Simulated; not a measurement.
Level of theory: DFT PBE, scalar-relativistic, plane waves, PAW. All cells share a 420 eV cutoff and Γ-centred k meshes spaced about 0.3 Å⁻¹ or finer (0.25 for metals, 2π included). No spin polarisation.

All energies are static (0 K, no zero-point motion).

Two forms of Sc2F3 were relaxed alike.

1.

Space group C2/m (No. 12). a = 12.232 Å, b = 3.296 Å, c = 8.083 Å, α = 90.00°, β = 116.50°, γ = 90.00°
```json
{"atom": "Sc", "site": "4i", "symmetry": "m", "x": "0.1408", "y": "0.5000", "z": "0.3005"}
{"atom": "Sc", "site": "4i", "symmetry": "m", "x": "0.9035", "y": "0.0000", "z": "0.0611"}
{"atom": "F", "site": "4i", "symmetry": "m", "x": "0.1692", "y": "0.0000", "z": "0.5099"}
{"atom": "F", "site": "4i", "symmetry": "m", "x": "0.9561", "y": "0.5000", "z": "0.2565"}
{"atom": "F", "site": "4i", "symmetry": "m", "x": "0.2782", "y": "0.0000", "z": "0.8934"}
```

2.

Space group Cmmm (No. 65). a = 6.168 Å, b = 6.564 Å, c = 4.066 Å, α = 90.00°, β = 90.00°, γ = 90.00°
```
atom  site  symmetry       x       y       z
  Sc    4e     ..2/m  0.2500  0.2500  0.0000
   F    4f     ..2/m  0.2500  0.2500  0.5000
   F    2a       mmm  0.0000  0.0000  0.0000
```

Task: Which is lower in energy, and by how much?

Result: Cell 1 is lower, by 259 meV/atom. Cell 1 has space group C2/m (No. 12), 14.6 Å³/atom and a gap of 0.85 eV on its mesh; cell 2 has space group Cmmm (No. 65), 16.5 Å³/atom and no gap. Counting F atoms around Sc (those within 1.25 times the shortest such distance or 1.15 times the sum of covalent radii; a plus sign parts nearer from farther groups), cell 1 has Sc 5 and cell 2 has Sc 2+2. The denser one is the lower, and pressure would at first widen the difference. In cell 1, around Sc on its first site lie 5 F at 2.12–2.28 Å; around Sc on its second site lie 4 F at 2.17–2.25 Å, 1 F at 2.41 Å and 1 Sc at 2.94 Å; F on its first site has 1 Sc at 2.14 Å and 2 Sc at 2.28 Å; 2 more sites not described. In cell 2, around Sc lie 2 F at 2.03 Å, 2 F at 2.25 Å and 2 Sc at 3.08 Å; around F on a site of symmetry 2/m lie 2 Sc at 2.03 Å; around F on a site of symmetry mmm lie 4 Sc at 2.25 Å. Both come from trial cells of a structure search.

Kohn–Sham gaps at this level usually fall short of measured ones. In Cmmm an odd number of electrons in the primitive cell allows no gap without spin; a larger cell or a magnetic state could open one. Trial moments fell under 0.15 μB along the way in Cmmm; another start might hold them. With atoms moved at random, cell 1 came back. Cell 2 had no clear such test and can be a saddle point.

Wall time of the runs, where recorded: PBE single point (2 runs, 5 atoms), 12 s each; PBE cell relaxation (2 runs, 5 to 10 atoms), 80 s to 3.6 min each. They ran on one thread of Arm Neoverse V2. Launch command: `dft run input.yaml --threads 1 --pin off --max-ram 2560MiB --backend cpu --events-out ev --progress --plain --runs-dir out`. This isn't a like-for-like benchmark. The hosts were shared with other jobs. The program was a development build.
